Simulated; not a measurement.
Input

```yaml
crystal:
  lattice:
    - [0.0, 4.7012967956, 4.7012967956]
    - [4.7012967956, 0.0, 4.7012967956]
    - [4.7012967956, 4.7012967956, 0.0]
  atoms:
    - { symbol: Sr, position: [0.125, 0.125, 0.125] }
    - { symbol: Sr, position: [0.875, 0.875, 0.875] }
hamiltonian:
  xc: r2scan
  pseudopotentials:
    kind: paw
    paw:
      Sr: "pseudopotentials/Sr.paw"
basis:
  ecutwfc: 500
  fft_grid_basis: typed
kpoints:
  mp_grid: { grid: [7, 7, 7], shift: [0, 0, 0] }
magnetization:
  spin_polarized: false
scf:
  occupations: { method: fermi_dirac, width: 0.1 }
  lower_state_search: "off"
output:
  stress: true
```

Terminal output

```
Engine: dft, x86_64-unknown-linux-gnu
Pseudopotentials: kind: paw
Pseudopotential: Sr, paw, valence charge 10, recommended cutoff 500 eV (meta_gga) 
Functional definition: r2SCAN
  parameter k0 = 0.174
  parameter k1 = 0.065
  parameter a1 = 4.9479
  exchange = r2scan_x(k0 = k0, k1 = k1, a1 = a1)
  correlation = r2scan_c
Crystal: 2 atoms, lattice volume = 207.818 Å³
Basis set: ecut = 500 eV, 5209 PW (Γ), exchange–correlation on 200×200×200 points (64 copies of the dense FFT grid, shifted against one another)
Bands: 14, of which v1, the nominal top of the filled ones, is band 10 counted from 1 (9 counted from 0)
Symmetry: 48 space group operations
Space group: Fd-3m (ITA 227), of the structure as read, at distance tolerance 5.9e-5 Å
k-points: 20 of 343
Non-local potential: Sr, projectors of the file, l = 0: 3, l = 1: 2, l = 2: 2
PAW form: soft (Blöchl's): semilocal exchange-correlation on the pseudo side does not see the compensation charge
PAW frozen core: Sr, regenerated for the run's functional (the file was generated under x = pbe(κ = 0.804, μ = 0.2195149727645171), c = pbe(β = 0.06672455060314922))
PAW one-centre angular grid: Sr, 302 points (default); XC on 160 Gauss nodes
Initial density: superposition of atomic densities (neutral atoms: chi_scale 0, normalization atom), corrected by the library's trained network
Initial wavefunctions: pseudopotential atomic-orbital guess
Functional: x = r2scan, c = r2scan; τ floored in thin density (d = 2e-4 eV/Å³)
SCF iter   1: F=-7108.171479 eV  HF=-7108.154006 eV  |F-HF|=1.75e-2  |Δ(HF+E_count)|=         —  Δρ=2.57e-3  dr2=5.55e-2  dr2_τ=1.57e-3  ethr=1.77e-3  ⟨swp⟩=8.2  Hψ=2189  notcnv=0
SCF iter   2: F=-7108.182291 eV  HF=-7108.179573 eV  |F-HF|=2.72e-3  |Δ(HF+E_count)|=   2.56e-2  Δρ=1.22e-3  dr2=1.11e-2  dr2_τ=3.63e-4  ethr=2.78e-4  ⟨swp⟩=3.7  Hψ=795  notcnv=0
SCF iter   3: F=-7108.183218 eV  HF=-7108.183295 eV  |F-HF|=7.66e-5  |Δ(HF+E_count)|=   3.72e-3  Δρ=6.97e-4  dr2=1.77e-3  dr2_τ=2.59e-4  ethr=5.53e-5  ⟨swp⟩=2.4  Hψ=493  notcnv=0
SCF iter   4: F=-7108.183551 eV  HF=-7108.183447 eV  |F-HF|=1.04e-4  |Δ(HF+E_count)|=   1.52e-4  Δρ=1.56e-4  dr2=8.55e-5  dr2_τ=3.19e-6  ethr=8.86e-6  ⟨swp⟩=3.0  Hψ=644  notcnv=0
SCF iter   5: F=-7108.183516 eV  HF=-7108.183513 eV  |F-HF|=3.48e-6  |Δ(HF+E_count)|=   6.61e-5  Δρ=2.17e-5  dr2=1.18e-6  dr2_τ=7.95e-8  ethr=4.27e-7  ⟨swp⟩=3.0  Hψ=542  notcnv=0
SCF iter   6: F=-7108.183517 eV  HF=-7108.183517 eV  |F-HF|=9.18e-8  |Δ(HF+E_count)|=   4.10e-6  Δρ=4.94e-6  dr2=7.09e-8  dr2_τ=7.81e-9  ethr=5.00e-10  ⟨swp⟩=6.7  Hψ=1280  notcnv=0
SCF 1 converged in 6 iterations: F = -7108.183517 eV  dr2 = 7.09e-8
SCF converged after 6 iterations
Free energy (F): -7108.183517 eV
Harris-Foulkes:  -7108.183517 eV  (|F-HF|=9.18e-8)
Internal energy: -7108.078353 eV  (E = F + TS)
E sigma→0 (E₀):  -7108.130935 eV
Entropy (-TS):   -0.105164 eV (-52.582 meV/atom)
Fermi energy:    1.680838 eV
--- Per-component energies (eV) ---
  E_band       = -370.928635
  E_kinetic    = 478.843474
  E_local      = -1987.497219  (includes V_loc(G=0)·N_el)
  E_nonlocal   = 405.911966
  E_hartree    = 570.340847
  E_xc         = -318.811847
  E_vxc        = -343.985572  (∫ρ·V_xc dr)
  E_paw        = -5431.609818  (= ΣΔE_a)
  E_vpaw       = -83.657997  (= ΣTr[D̂ρ^β])
  E_aug_tail   = -0.000001  (compensation charges beyond the density's cutoff)
  E_vtau       = 18.781457  (kinetic-family band-sum trace: ∫τ·v_τ [+ j·A + Jᵃ·Aᵃ] dr)
  E_ewald      = -824.963680
  E_core_change = -0.292073  (= ΣΔE_core)
  E_smearing   = -0.105164  (= −TS)
  E_closure    = 0.000000  (closes the sum)
  Σ components = -7108.183517   (vs F -7108.183517, Δ=0.00e0)
--- Stress (GPa, compression-positive) ---
        0.296726      -0.000000      -0.000000
        0.000000       0.296726       0.000000
       -0.000000       0.000000       0.296726
  P = ⅓ Tr σ = 0.2967 GPa (2.967 kbar)
```

Command:

```sh
dft run input.yaml --threads 1 --pin off --max-ram 3584MiB --backend cpu --events-out ev --progress --plain --runs-dir out
```

On 1 thread of Intel(R) Xeon(R) Platinum 8259CL CPU @ 2.50GHz (Skylake/Cascade Lake) (shared host) this took about 17 s of wall time and 17 s of CPU time.
